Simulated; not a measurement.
## Kick test of a cell of AlGaAs2

The cell was found from a structure generator's guess, not taken from experiment.

The calculation used an electronic-structure code, DFT PBE, scalar-relativistic, plane waves, PAW. Cutoff 420 eV; k points 8×8×6 on the computed 4-atom cell (Γ-centred); Gaussian smearing, width 0.02 eV; no spin polarisation.

The cell below (4 atoms, space group P-4m2 (No. 115)) is relaxed within its symmetry.

```
CELL_PARAMETERS angstrom
4.05840 0.00000 0.00000
0.00000 4.05840 0.00000
0.00000 0.00000 5.73349
ATOMIC_POSITIONS crystal
Al 0.50000 0.50000 0.50000
Ga 0.00000 0.00000 0.00000
As 0.50000 0.00000 0.25171
As 0.00000 0.50000 0.74829
```

For the test a repeat of it with 8 atoms (edges 4.06, 4.06, 11.47 Å) was strained at random (σ = 1.5 % a component), the atoms were moved at random (σ = 0.10 Å), and all was relaxed again on a coarse 4×4×1 mesh (in the run’s order of axes) with 0.10 eV smearing, with no symmetry imposed.

Question: Is the structure stable against such a distortion?

Answer: It returns, within 1 meV/atom of the unmoved cell on that mesh and with the same symmetry when read at 0.1 Å (P1 at 0.01 Å, so small strains and shifts remain). So it is stable against the distortions that fit this cell and that this random move excites. Modes that don't fit the cell aren't tested.

Wall-clock times, where recorded: PBE single point (8 atoms), 11 s; PBE cell relaxation (2 runs, 4 to 8 atoms), 45 to 63 s each. They ran on one thread of Intel Xeon at 2.7 GHz. Each time covers all that its run computed. The hosts were shared with other jobs. The program was a development build.
